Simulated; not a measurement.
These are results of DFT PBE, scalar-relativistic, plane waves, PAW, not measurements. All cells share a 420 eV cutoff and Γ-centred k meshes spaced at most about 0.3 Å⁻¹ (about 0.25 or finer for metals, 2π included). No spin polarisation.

All energies are static (0 K, no zero-point motion).

Two forms of Sc₃SbP₂ were relaxed alike.

A.

Space group R3m:H (No. 160). a = 3.772 Å, b = 3.772 Å, c = 30.403 Å, α = 90.00°, β = 90.00°, γ = 120.00°
```csv
atom,site,symmetry,x,y,z
Sc,3a,3m,0.6667,0.3333,0.2088
Sc,3a,3m,0.3333,0.6667,0.1106
Sc,3a,3m,0.0000,0.0000,0.0130
Sb,3a,3m,0.0000,0.0000,0.2784
P,3a,3m,0.0000,0.0000,0.1606
P,3a,3m,0.6667,0.3333,0.0596
```

B.

Space group P-4m2 (No. 115). a = 3.902 Å, b = 3.902 Å, c = 7.833 Å, α = 90.00°, β = 90.00°, γ = 90.00°
```tsv
atom	site	symmetry	x	y	z
Sc	1a	-4m2	0.0000	0.0000	0.0000
Sc	2g	2mm.	0.5000	0.0000	0.6455
Sb	1b	-4m2	0.5000	0.5000	0.0000
P	2g	2mm.	0.5000	0.0000	0.3130
```

Problem. Which is lower in energy, and by how much?

Solution. A is lower, by 272 meV/atom. A has space group R3m (No. 160), 20.8 Å³/atom and no gap on its mesh; B has space group P-4m2 (No. 115), 19.9 Å³/atom and no gap. Counting P or Sb atoms around Sc (for each partner element, those within 1.25 times its shortest distance or 1.15 times the sum of covalent radii, where it is the nearest in units of that sum or under 1.3; a plus sign parts groups by distance over the sum of covalent radii; a slash parts the counts of unlike sites), A has Sc 6 and B has Sc 7/4+4. The lower one is the more open, so pressure narrows the difference. Origin: A, invented, then shaken at random and relaxed again; B, invented.

These runs have no spin–orbit coupling, which can matter for Sb. Cells relaxed within their symmetry can be saddle points.
